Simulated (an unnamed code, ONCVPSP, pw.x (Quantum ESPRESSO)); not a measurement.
Equation-of-state test of one ONCV potential (tantalum)

tantalum, optimised norm-conserving Vanderbilt (ONCV), made with ONCVPSP 4.0.1.1 (patched build) (PBE, scalar-relativistic). Core [Xe] 4f14, reference 5d3 6s2. Waves: 6s: rc 2.30 bohr, ncon 5, nbas 8, qcut 2.6 1/bohr, 2 projectors, debl 1.4 Ha; p scattering state at 0.07 Ha: rc 2.85 bohr, ncon 4, nbas 7, qcut 3 1/bohr, 2 projectors, debl 3.3 Ha; 5d: rc 2.95 bohr, ncon 4, nbas 9, qcut 4.9 1/bohr, 1 projector; f scattering state at 0.4 Ha: rc 3.15 bohr, ncon 4, nbas 8, qcut 3.5 1/bohr, 2 projectors, debl 2.8 Ha. Local part: polynomial inside 1.80 bohr (lpopt 5, dvloc0 -1 Ha). Core correction: none.

In the p channel the program set the typed energies aside and used 0.050, 3.350 Ha.

Crystal test: fcc Ta in pw.x 7.5, no spin, 13³ k-points, Fermi–Dirac smearing 0.01 Ry, cutoffs 75/300 Ry. The lattice is a test structure that the element need not adopt, and mesh and smearing are coarse.

pw.x input:

```
&control
  calculation='scf', prefix='x', pseudo_dir='./', outdir='./tmp', tstress=.true., disk_io='none'
/
&system
  ibrav=0, nat=1, ntyp=1, ecutwfc=75, ecutrho=300, nbnd=9,
  occupations='smearing', smearing='fd', degauss=0.01
/
&electrons
  conv_thr=1e-09, mixing_beta=0.4, electron_maxstep=70
/
ATOMIC_SPECIES
Ta 1.0 Ta.UPF
CELL_PARAMETERS angstrom
  0.00000000 2.11534489 2.11534489
  2.11534489 0.00000000 2.11534489
  2.11534489 2.11534489 0.00000000
ATOMIC_POSITIONS crystal
Ta 0.0000 0.0000 0.0000
K_POINTS automatic
13 13 13 0 0 0
```

```bash
pw.x < Ta.scf.in > Ta.scf.out
```

How does the run end?

It converges; the pressure is 69.03 GPa against -0.85 GPa from all-electron LAPW. The largest radius (3.15 bohr) exceeds half the bond length (2.83 bohr), so the spheres overlap, which is one possible source of error among others. This is a poor potential for the solid. Note: ghosts flagged at negative energy: s at -53.2 eV; GHOST(+) flagged for p at 52.3 eV, f at 211.1 eV, s at 244.9 eV. A true bound ghost makes a file unfit for plane-wave use. The log shows:

```
     scf convergence threshold =      1.0E-09
     Exchange-correlation= PBE
     number of k points=    84  Fermi-Dirac smearing, width (Ry)=  0.0100
     iteration #  1     ecut=    75.00 Ry     beta= 0.40
     total energy              =     -16.63463988 Ry
     estimated scf accuracy    <       2.14326296 Ry
     iteration #  2     ecut=    75.00 Ry     beta= 0.40
     total energy              =     -16.22640448 Ry
     estimated scf accuracy    <       0.71277547 Ry
     iteration #  3     ecut=    75.00 Ry     beta= 0.40
     total energy              =     -16.27901035 Ry
     estimated scf accuracy    <       0.00733652 Ry
     iteration #  4     ecut=    75.00 Ry     beta= 0.40
     total energy              =     -16.28271720 Ry
     estimated scf accuracy    <       0.00079456 Ry
     [... 2 iterations left out ...]
     iteration #  7     ecut=    75.00 Ry     beta= 0.40
     total energy              =     -16.28279091 Ry
     estimated scf accuracy    <       0.00000005 Ry
     iteration #  8     ecut=    75.00 Ry     beta= 0.40
     total energy              =     -16.28279104 Ry
     estimated scf accuracy    <       0.00000004 Ry
     iteration #  9     ecut=    75.00 Ry     beta= 0.40
     total energy              =     -16.28279104 Ry
     estimated scf accuracy    <       0.00000001 Ry
     iteration # 10     ecut=    75.00 Ry     beta= 0.40
     the Fermi energy is    10.8918 ev
!    total energy              =     -16.28279104 Ry
     estimated scf accuracy    <          5.3E-10 Ry
     smearing contrib. (-TS)   =      -0.00483087 Ry
     The total energy is F=E-TS. E is the sum of the following terms:
     one-electron contribution =      -0.04575907 Ry
     hartree contribution      =       2.12297281 Ry
     xc contribution           =      -4.01824158 Ry
     ewald contribution        =     -14.33693234 Ry
     convergence has been achieved in  10 iterations
          total   stress  (Ry/bohr**3)                   (kbar)     P=      690.31
     Message from routine punch:
     Nothing written, as per user request (disk_io='none')
```

One of the runs behind this, made with ONCVPSP, took 7.2 s on one thread of Arm Neoverse N1. The command was `oncvpsp.x < Ta.dat > Ta.out`. The machine was shared, so the time is rough.
